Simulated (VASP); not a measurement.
# GeSi in VASP: how settings move the PBE single point

The PBE single point of GeSi (zincblende), under +2.0 % equal strain in all directions is repeated with altered inputs. Which of them can be trusted? This is a trial cell built on a prototype, not taken from a measured structure, and it needn't be the compound's ground state.

The runs shown are made with VASP 6.6.1. PAW datasets, plane waves. Note: simulated data, non-magnetic, for a generated structure that need not be the stable one.

### Step 1. The system as given

The cell comes from an earlier relaxation with r2SCAN in another program.

The symmetry is F-43m (No. 216, cubic); conventional cell a = 5.656 Å, 22.61 Å³ an atom. Ge has 4 Si at 2.45 Å; Si has 4 Ge at 2.45 Å.

The structure in full:

```
CELL_PARAMETERS angstrom
0.00000 2.82778 2.82778
2.82778 0.00000 2.82778
2.82778 2.82778 0.00000
ATOMIC_POSITIONS crystal
Ge 0.00000 0.00000 0.00000
Si 0.25000 0.25000 0.25000
```

### Step 2. Baseline

Contents of INCAR:

```
ENCUT = 520.000000
SIGMA = 0.020000
EDIFF = 1.00e-07
GGA = PE
PREC = Accurate
IBRION = -1
ISIF = 2
ISMEAR = -1
NBANDS = 16
NELM = 120
NSW = 0
LASPH = .TRUE.
LCHARG = .FALSE.
LWAVE = .FALSE.
LREAL = .FALSE.
```

Contents of KPOINTS:

```
KPOINTS created by Atomic Simulation Environment
0
Gamma
8 8 8
0 0 0
```

Contents of POSCAR:

```
Ge Si
 1.0000000000000000
     0.0000000000000000    2.8277779008000001    2.8277779008000001
     2.8277779008000001    0.0000000000000000    2.8277779008000001
     2.8277779008000001    2.8277779008000001    0.0000000000000000
 Ge  Si
   1   1
Cartesian
  0.0000000000000000  0.0000000000000000  0.0000000000000000
  1.4138889504000001  1.4138889504000001  1.4138889504000001
```

A file KPOINTS_OPT adds named points for the levels; it doesn't enter the self-consistent loop.

Potentials: the recommended PBE PAW datasets, 18 valence electrons.

Launch:

```bash
> mpirun -np 1 vasp_std
```

The closing lines of the self-consistent loop in OSZICAR:

```text
DAV:  10    -0.987800965769E+01   -0.20377E-04   -0.23958E-05  1256   0.389E-02    0.176E-02
DAV:  11    -0.987801382577E+01   -0.41681E-05   -0.94777E-06  1064   0.433E-02    0.245E-03
DAV:  12    -0.987801385847E+01   -0.32696E-07   -0.76718E-07  1304   0.158E-02
   1 F= -.98780139E+01 E0= -.98780139E+01  d E =-.621982E-09
```

Wall time 24 s (1 MPI rank of Intel Xeon Platinum 8488C, shared host); peak memory 0.18 GiB.

It gives: energy (σ→0) -9.8780 eV, pressure -2.18 GPa, gap on the mesh 0.68 eV.

### Step 3. Try 1

INCAR, as its differences from that of step 2:

```diff
@@ -9,3 +9,2 @@
 NBANDS = 16
-NELM = 120
 NSW = 0
@@ -14,2 +13,5 @@
 LWAVE = .FALSE.
-LREAL = .FALSE.
+LREAL = Auto
+NELECT = 18.02
+ALGO = All
+NELM = 97
```

KPOINTS is that of step 2.

POSCAR is that of step 2.

Launch:

```bash
> mpirun -np 1 vasp_std
```

Printed to the terminal (iteration lines stand in OSZICAR):

```text
POSCAR found type information on POSCAR GeSi
 POSCAR found :  2 types and       2 ions
 -----------------------------------------------------------------------------
|                                                                             |
|                                                                             |
|     You have a (more or less) 'small supercell' and for smaller cells       |
|     it is recommended to use the reciprocal-space projection scheme!        |
|     The real-space optimization is not efficient for small cells and it     |
|     is also less accurate ...                                               |
|     Therefore, set LREAL=.FALSE. in the INCAR file.                         |
|                                                                             |
 -----------------------------------------------------------------------------

 LDA part: xc-table for (Slater+PW92), standard interpolation
 POSCAR, INCAR and KPOINTS ok, starting setup
 FFT: planning ... GRIDC
 FFT: planning ... GRID_SOFT
 FFT: planning ... GRID
 WAVECAR not read
 entering main loop
 gam= 0.000 g(H,U,f)=  0.577E-01 0.184E-01 0.471E-03 ort(H,U,f) = 0.000E+00 0.000E+00 0.000E+00
 gam= 0.000 trial= 0.400  step=  0.6104 mean=  0.4000
 gam= 0.380 g(H,U,f)=  0.244E-01 0.449E-02 0.210E-03 ort(H,U,f) =-0.802E-02 0.795E-02 0.370E-03
 gam= 0.380 trial= 0.421  step=  0.3365 mean=  0.4210
 gam= 0.165 g(H,U,f)=  0.332E-02 0.140E-02 0.768E-04 ort(H,U,f) =-0.427E-02 0.410E-02 0.246E-03
 gam= 0.165 trial= 0.413  step=  0.8637 mean=  0.4126
 gam= 0.224 g(H,U,f)=  0.911E-03 0.155E-03 0.101E-04 ort(H,U,f) =-0.729E-03 0.662E-03 0.483E-04
 gam= 0.224 trial= 0.458  step=  0.6683 mean=  0.4577
 gam= 0.291 g(H,U,f)=  0.292E-03 0.193E-04 0.141E-05 ort(H,U,f) =-0.113E-03 0.989E-04 0.797E-05
 gam= 0.291 trial= 0.479  step=  0.4505 mean=  0.4788
 gam= 0.226 g(H,U,f)=  0.684E-04 0.235E-05 0.831E-07 ort(H,U,f) =-0.880E-05 0.120E-04 0.884E-06
 gam= 0.226 trial= 0.476  step=  0.5166 mean=  0.4759
 gam= 0.113 g(H,U,f)=  0.769E-05 0.334E-06 0.803E-08 ort(H,U,f) =-0.177E-05 0.139E-05 0.774E-07
 gam= 0.113 trial= 0.480  step=  0.6133 mean=  0.4800
 gam= 0.212 g(H,U,f)=  0.160E-05 0.102E-06 0.170E-08 ort(H,U,f) =-0.240E-06 0.217E-06 0.701E-08
 gam= 0.212 trial= 0.493  step=  0.4206 mean=  0.4933
 gam= 0.205 g(H,U,f)=  0.310E-06 0.397E-07 0.535E-09 ort(H,U,f) = 0.221E-06 0.739E-07 0.102E-08
 gam= 0.205 trial= 0.486  step=  0.5667 mean=  0.4861
 gam= 0.247 g(H,U,f)=  0.722E-07 0.141E-07 0.215E-09 ort(H,U,f) = 0.172E-07 0.289E-07 0.389E-09
 gam= 0.247 trial= 0.494  step=  0.9753 mean=  0.4941
 gam= 0.000 g(H,U,f)=  0.112E-06 0.805E-09 0.105E-10 ort(H,U,f) =-0.648E-07-0.111E-08 0.524E-10
 gam= 0.000 trial= 0.542  step=  0.2480 mean=  0.5422
 final diagonalization occupied
```

OSZICAR:

```text
N       E                     dE             d eps       ncg     rms           ort
DAV:   1     0.910210742866E+02    0.91021E+02   -0.93118E+03   464   0.265E+03
DAV:   2     0.135812814976E+01   -0.89663E+02   -0.85975E+02   464   0.459E+02
DAV:   3    -0.959941537739E+01   -0.10958E+02   -0.10929E+02   464   0.897E+01
DAV:   4    -0.987230097760E+01   -0.27289E+00   -0.27285E+00   464   0.144E+01
DAV:   5    -0.987810362425E+01   -0.58026E-02   -0.58025E-02   464   0.248E+00
SDA:   6    -0.973863159127E+01    0.13947E+00   -0.58025E-02   464   0.765E-01   0.000E+00
CGA:   7    -0.976200668909E+01   -0.23375E-01   -0.23341E-01   464   0.291E-01   0.298E-03
CGA:   8    -0.976692008652E+01   -0.49134E-02   -0.49139E-02   464   0.480E-02   0.819E-04
CGA:   9    -0.976899518134E+01   -0.20751E-02   -0.20791E-02   464   0.108E-02  -0.183E-04
CGA:  10    -0.976935273018E+01   -0.35755E-03   -0.35817E-03   464   0.313E-03  -0.573E-05
CGA:  11    -0.976942285235E+01   -0.70122E-04   -0.70179E-04   464   0.708E-04   0.410E-05
CGA:  12    -0.976944138157E+01   -0.18529E-04   -0.18535E-04   464   0.803E-05  -0.300E-06
CGA:  13    -0.976944383264E+01   -0.24511E-05   -0.24520E-05   464   0.171E-05  -0.162E-07
CGA:  14    -0.976944418004E+01   -0.34740E-06   -0.35782E-06   464   0.350E-06   0.296E-06
CGA:  15    -0.976944429812E+01   -0.11808E-06   -0.11635E-06   464   0.865E-07   0.464E-07
SDA:  16    -0.976944433042E+01   -0.32305E-07   -0.47779E-07   464   0.113E-06  -0.659E-07
   1 F= -.97694443E+01 E0= -.97691184E+01  d E =-.651796E-03
```

From OUTCAR:

```text
k-points           NKPTS =     29   k-points in BZ     NKDIM =     29   number of bands    NBANDS=     16

   NELECT =      18.0200    total number of electrons

   dimension x,y,z NGX =    30 NGY =   30 NGZ =   30
   dimension x,y,z NGXF=    60 NGYF=   60 NGZF=   60

  energy-cutoff  :      520.00
  volume of cell :       45.22
      direct lattice vectors                 reciprocal lattice vectors
     0.000000000  2.827777901  2.827777901    -0.176817281  0.176817281  0.176817281
     2.827777901  0.000000000  2.827777901     0.176817281 -0.176817281  0.176817281
     2.827777901  2.827777901  0.000000000     0.176817281  0.176817281 -0.176817281

 k-points in reciprocal lattice and weights: KPOINTS created by Atomic Simulation Env
   0.00000000  0.00000000  0.00000000       0.002
   0.12500000  0.00000000  0.00000000       0.016
   0.25000000  0.00000000  0.00000000       0.016
   0.37500000  0.00000000  0.00000000       0.016
   0.50000000  0.00000000  0.00000000       0.008
   0.12500000  0.12500000  0.00000000       0.012
   0.25000000  0.12500000  0.00000000       0.047
   0.37500000  0.12500000  0.00000000       0.047
[... 21 more k-points ...]

 E-fermi :   5.4881

 k-point     1 :       0.0000    0.0000    0.0000
  band No.  band energies     occupation
      1     -19.4977      2.00000
      2     -19.4977      2.00000
      3     -19.4977      2.00000
      4     -19.4742      2.00000
      5     -19.4742      2.00000
      6      -7.1620      2.00000
      7       4.8149      2.00000
      8       4.8149      2.00000
      9       4.8149      2.00000
     10       5.8689      0.00000
     11       7.3255      0.00000
     12       7.3255      0.00000
     13       7.3255      0.00000
     14      11.7838      0.00000
     15      13.2354      0.00000
     16      13.2354      0.00000

 k-point     2 :       0.1250    0.0000    0.0000
  band No.  band energies     occupation
      1     -19.4976      2.00000
      2     -19.4970      2.00000
      3     -19.4970      2.00000
      4     -19.4742      2.00000
      5     -19.4742      2.00000
      6      -6.9764      2.00000
      7       2.8952      2.00000
      8       4.5217      2.00000
      9       4.5217      2.00000
     10       6.3961      0.00000
     11       7.7352      0.00000
     12       7.7352      0.00000
     13       8.3961      0.00000
     14      12.5876      0.00000
     15      12.6514      0.00000
     16      12.6514      0.00000

 k-point     3 :       0.2500    0.0000    0.0000
  band No.  band energies     occupation
      1     -19.4976      2.00000
      2     -19.4954      2.00000
      3     -19.4954      2.00000
      4     -19.4739      2.00000
      5     -19.4739      2.00000
      6      -6.4388      2.00000
      7       0.6242      2.00000
      8       4.0363      2.00000
      9       4.0363      2.00000
     10       5.9769      0.00000
     11       8.3056      0.00000
     12       8.3056      0.00000
     13      10.5926      0.00000
     14      12.4901      0.00000
     15      12.4901      0.00000
     16      13.1400      0.00000

[... the tables of k-points 4 to 29 left out ...]

  Total       -0.4175446     -0.4175446     -0.4175446      0.0000000      0.0000000      0.0000000
  in kB      -14.7927042    -14.7927042    -14.7927042      0.0000000      0.0000000      0.0000000
  external PRESSURE =     -14.7927042 kB  Pullay stress =       0.0000000 kB

 POSITION                                       TOTAL-FORCE (eV/Angst)
 -----------------------------------------------------------------------------------
      0.00000      0.00000      0.00000         0.000000     -0.000000      0.000000
      1.41389      1.41389      1.41389        -0.000000      0.000000     -0.000000
 -----------------------------------------------------------------------------------
    total drift:                                0.000001      0.000001      0.000001

  FREE ENERGIE OF THE ION-ELECTRON SYSTEM (eV)
  ---------------------------------------------------
  free  energy   TOTEN  =        -9.7694443304 eV

  energy  without entropy=       -9.7687925340  energy(sigma->0) =       -9.76911843
```

It took 41 s on 1 MPI rank of Intel Xeon Platinum 8488C, shared host; peak memory 0.18 GiB.

Changed: LREAL = Auto, NELECT = 18.02, ALGO = All, NELM = 97. The run ends normally. Its total energy is on another scale than the reference's; the pressure goes from -2.2 to -1.5 GPa. The pressure of a charged cell depends on the background and is no physical response. The cell is charged, with a uniform background to balance it.

### Step 4. Try 2

INCAR, as its differences from that of step 2:

```diff
@@ -1,2 +1 @@
-ENCUT = 520.000000
 SIGMA = 0.020000
@@ -15 +14,2 @@
 LREAL = .FALSE.
+ENCUT = 200
```

KPOINTS is that of step 2.

POSCAR is that of step 2.

Launch:

```bash
> mpirun -np 1 vasp_std
```

Standard output, without the iteration lines:

```text
POSCAR found type information on POSCAR GeSi
 POSCAR found :  2 types and       2 ions
 LDA part: xc-table for (Slater+PW92), standard interpolation
 POSCAR, INCAR and KPOINTS ok, starting setup
 FFT: planning ... GRIDC
 FFT: planning ... GRID_SOFT
 FFT: planning ... GRID
 WAVECAR not read
 entering main loop
```

OSZICAR:

```text
N       E                     dE             d eps       ncg     rms          rms(c)
DAV:   1     0.619232849840E+02    0.61923E+02   -0.59802E+03   936   0.923E+02
DAV:   2    -0.409972929384E+01   -0.66023E+02   -0.64502E+02  1136   0.224E+02
DAV:   3    -0.826946185091E+01   -0.41697E+01   -0.41673E+01  1056   0.476E+01
DAV:   4    -0.830319874101E+01   -0.33737E-01   -0.33736E-01  1232   0.452E+00
DAV:   5    -0.830350581780E+01   -0.30708E-03   -0.30708E-03  1064   0.384E-01    0.490E+00
DAV:   6    -0.809087954893E+01    0.21263E+00   -0.25708E-01  1208   0.669E+00    0.274E+00
DAV:   7    -0.803326317594E+01    0.57616E-01   -0.14185E-01  1224   0.449E+00    0.445E-01
DAV:   8    -0.803249000130E+01    0.77317E-03   -0.13885E-02   976   0.998E-01    0.133E-01
DAV:   9    -0.803298392380E+01   -0.49392E-03   -0.13869E-03  1096   0.308E-01    0.333E-02
DAV:  10    -0.803305442474E+01   -0.70501E-04   -0.88851E-05  1096   0.869E-02    0.203E-02
DAV:  11    -0.803308474115E+01   -0.30316E-04   -0.42895E-05  1080   0.326E-02    0.301E-03
DAV:  12    -0.803308552469E+01   -0.78353E-06   -0.11093E-06  1120   0.941E-03    0.169E-03
DAV:  13    -0.803308575582E+01   -0.23114E-06   -0.22353E-07  1120   0.398E-03    0.393E-04
DAV:  14    -0.803308575846E+01   -0.26389E-08   -0.84683E-09   680   0.603E-04
   1 F= -.80330858E+01 E0= -.80330858E+01  d E =-.994166E-09
```

Parts of OUTCAR:

```text
k-points           NKPTS =     29   k-points in BZ     NKDIM =     29   number of bands    NBANDS=     16

   NELECT =      18.0000    total number of electrons

   dimension x,y,z NGX =    18 NGY =   18 NGZ =   18
   dimension x,y,z NGXF=    36 NGYF=   36 NGZF=   36

  energy-cutoff  :      200.00
  volume of cell :       45.22
      direct lattice vectors                 reciprocal lattice vectors
     0.000000000  2.827777901  2.827777901    -0.176817281  0.176817281  0.176817281
     2.827777901  0.000000000  2.827777901     0.176817281 -0.176817281  0.176817281
     2.827777901  2.827777901  0.000000000     0.176817281  0.176817281 -0.176817281

 k-points in reciprocal lattice and weights: KPOINTS created by Atomic Simulation Env
   0.00000000  0.00000000  0.00000000       0.002
   0.12500000  0.00000000  0.00000000       0.016
   0.25000000  0.00000000  0.00000000       0.016
   0.37500000  0.00000000  0.00000000       0.016
   0.50000000  0.00000000  0.00000000       0.008
   0.12500000  0.12500000  0.00000000       0.012
   0.25000000  0.12500000  0.00000000       0.047
   0.37500000  0.12500000  0.00000000       0.047
[... 21 more k-points ...]

 E-fermi :   5.1174

 k-point     1 :       0.0000    0.0000    0.0000
  band No.  band energies     occupation
      1     -20.5796      2.00000
      2     -20.5796      2.00000
      3     -20.4894      2.00000
      4     -20.4894      2.00000
      5     -20.4894      2.00000
      6      -7.1897      2.00000
      7       4.7984      2.00000
      8       4.7984      2.00000
      9       4.7985      2.00000
     10       5.7683      0.00000
     11       7.3233      0.00000
     12       7.3233      0.00000
     13       7.3234      0.00000
     14      11.7729      0.00000
     15      13.2999      0.00000
     16      13.2999      0.00000

 k-point     2 :       0.1250    0.0000    0.0000
  band No.  band energies     occupation
      1     -20.6377      2.00000
      2     -20.6303      2.00000
      3     -20.6303      2.00000
      4     -20.5740      2.00000
      5     -20.5739      2.00000
      6      -7.0050      2.00000
      7       2.8576      2.00000
      8       4.5047      2.00000
      9       4.5048      2.00000
     10       6.3403      0.00000
     11       7.7306      0.00000
     12       7.7306      0.00000
     13       8.3654      0.00000
     14      12.5767      0.00000
     15      12.7019      0.00000
     16      12.7019      0.00000

 k-point     3 :       0.2500    0.0000    0.0000
  band No.  band energies     occupation
      1     -20.6484      2.00000
      2     -20.6125      2.00000
      3     -20.6125      2.00000
      4     -20.6051      2.00000
      5     -20.6050      2.00000
      6      -6.4697      2.00000
      7       0.5917      2.00000
      8       4.0198      2.00000
      9       4.0199      2.00000
     10       5.9309      0.00000
     11       8.3029      0.00000
     12       8.3029      0.00000
     13      10.5535      0.00000
     14      12.5370      0.00000
     15      12.5370      0.00000
     16      13.1455      0.00000

[... the tables of k-points 4 to 29 left out ...]

  Total      -21.2305244    -21.2305244    -21.2305244      0.0000000     -0.0000000     -0.0000000
  in kB     -752.1516618   -752.1516618   -752.1516618      0.0000000     -0.0000000     -0.0000000
  external PRESSURE =    -752.1516618 kB  Pullay stress =       0.0000000 kB

 POSITION                                       TOTAL-FORCE (eV/Angst)
 -----------------------------------------------------------------------------------
      0.00000      0.00000      0.00000        -0.000000     -0.000000      0.000000
      1.41389      1.41389      1.41389         0.000000      0.000000     -0.000000
 -----------------------------------------------------------------------------------
    total drift:                                0.000000      0.000000      0.000002

  FREE ENERGIE OF THE ION-ELECTRON SYSTEM (eV)
  ---------------------------------------------------
  free  energy   TOTEN  =        -8.0330857585 eV

  energy  without entropy=       -8.0330857575  energy(sigma->0) =       -8.03308576
```

Wall time 7 s (1 MPI rank of Intel Xeon Platinum 8488C, shared host); peak memory 0.12 GiB.

Changed: ENCUT = 200. The run ends normally. Against the reference the energy moves by +922.5 meV/atom; the pressure goes from -2.2 to -75.2 GPa, the gap on the mesh goes from 0.68 to 0.65 eV. Fewer plane waves can only raise the energy, and the lower cutoff does lie higher. These settings are too coarse to quote the result as the crystal's.

### Step 5. Try 3

INCAR, as its differences from that of step 2:

```diff
@@ -9,3 +9,2 @@
 NBANDS = 16
-NELM = 120
 NSW = 0
@@ -15 +14,3 @@
 LREAL = .FALSE.
+NELM = 80
+ICHARG = 11
```

KPOINTS is that of step 2.

POSCAR is that of step 2.

Launch:

```bash
> mpirun -np 1 vasp_std
```

Printed to the terminal (iteration lines stand in OSZICAR):

```text
POSCAR found type information on POSCAR GeSi
 POSCAR found :  2 types and       2 ions
 LDA part: xc-table for (Slater+PW92), standard interpolation
 WARNING: stress and forces are not correct
 POSCAR, INCAR and KPOINTS ok, starting setup
 FFT: planning ... GRIDC
 FFT: planning ... GRID_SOFT
 FFT: planning ... GRID
 WAVECAR not read
 WARNING: CHGCAR is incomplete
 -----------------------------------------------------------------------------
|                                                                             |
|     EEEEEEE  RRRRRR   RRRRRR   OOOOOOO  RRRRRR      ###     ###     ###     |
|     E        R     R  R     R  O     O  R     R     ###     ###     ###     |
|     E        R     R  R     R  O     O  R     R     ###     ###     ###     |
|     EEEEE    RRRRRR   RRRRRR   O     O  RRRRRR       #       #       #      |
|     E        R   R    R   R    O     O  R   R                               |
|     E        R    R   R    R   O     O  R    R      ###     ###     ###     |
|     EEEEEEE  R     R  R     R  OOOOOOO  R     R     ###     ###     ###     |
|                                                                             |
|     ERROR: charge density could not be read from file CHGCAR for            |
|     ICHARG>10                                                               |
|                                                                             |
|       ---->  I REFUSE TO CONTINUE WITH THIS SICK JOB ... BYE!!! <----       |
|                                                                             |
 -----------------------------------------------------------------------------

1
```

Run time: 1.1 s. Hardware: 1 MPI rank of Intel Xeon Platinum 8488C, shared host.

Changed: ICHARG = 11. Nothing is computed: VASP stops while setting up. Its message: «ERROR: charge density could not be read from file CHGCAR for ICHARG>10 ---->  I REFUSE TO CONTINUE WITH THIS SICK JOB ... BYE!!! <----
»

ICHARG = 1 reads a charge density from CHGCAR, and values of 10 or more also hold the density fixed; no usable CHGCAR is here.

Remedy: leave ICHARG at its default for a self-consistent run.

### Step 6. All runs together

| run | changed | ending | energy change (meV/atom) | pressure (GPa) | gap on the mesh (eV; negative: overlap) | electronic steps | time | usable |
| --- | --- | --- | --- | --- | --- | --- | --- | --- |
| ref. | – | converged | 0 | -2.2 | 0.68 | 12 | 24 s | yes |
| 1 | LREAL = Auto, NELECT = 18.02, ALGO = All, NELM = 97 | converged | – | -1.5 | – | 16 | 41 s | no |
| 2 | ENCUT = 200 | converged | 922.5 | -75.2 | 0.65 | 14 | 7 s | no |
| 3 | ICHARG = 11 | refused | – | – | – | – | 1.1 s | no |

Of 3 altered inputs, 1 gave no result, 2 ended normally on a faulty or unsound input.
